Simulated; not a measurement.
Two states of GdAl$_{3}$Pd$_{2}$

```yaml
crystal:
  lattice:
    - [5.29356, -0.04053, 0.03961]
    - [-2.68188, 4.45550, -0.05421]
    - [0.03081, -0.03090, 4.20461]
  atoms:
    - { symbol: Gd, position: [0.98556, 0.00379, 0.01389] }
    - { symbol: Pd, position: [0.32379, 0.65388, 0.94524] }
    - { symbol: Pd, position: [0.65468, 0.31860, 0.99391] }
    - { symbol: Al, position: [0.49056, 0.01137, 0.50940] }
    - { symbol: Al, position: [0.46483, 0.46250, 0.53795] }
    - { symbol: Al, position: [0.96432, 0.44145, 0.47973] }
```

Method: PBE; PAW, plane waves to 420 eV, 4×4×4 (shifted by 0.5, 0, 0.5 steps) mesh, fermi-dirac occupations (width 0.1 eV), atoms fixed.

State A: Gd1 down (collinear spin). State B: no moments (no spin polarisation).

**Question.** Which state is lower, and how do they differ?

**Answer.** State A is lower by 1264.6 meV an atom at zero smearing; in free energy at this smearing B lies +1198.4 meV an atom from A.

```csv
state,free energy (meV/atom),largest moment in a small sphere (μB),net moment (μB/cell),gap on mesh (eV),pressure (GPa),largest force (eV/Å)
A,0.0,6.95,7.02,metal,16.4,3.23
B,1198.4,0.00,0.00,metal,16.0,3.21
```

Origin: a strained cell with displaced atoms, so it need not be a known compound. Caveats: the k mesh is coarse if the cell is a metal; atoms or cell far from equilibrium; f shells without a U or exact exchange are poorly placed; open f shell without moments.

Timing: of two timed runs behind this (inputs of 6 atoms), the shorter took 92 s of wall time and the longer 1.7 min, on one thread (processor not recorded). Launch command: `dft run input.yaml --threads 1 --pin off --max-ram 2560MiB --backend cpu --events-out ev --progress --plain --runs-dir out`. The program was a development build.
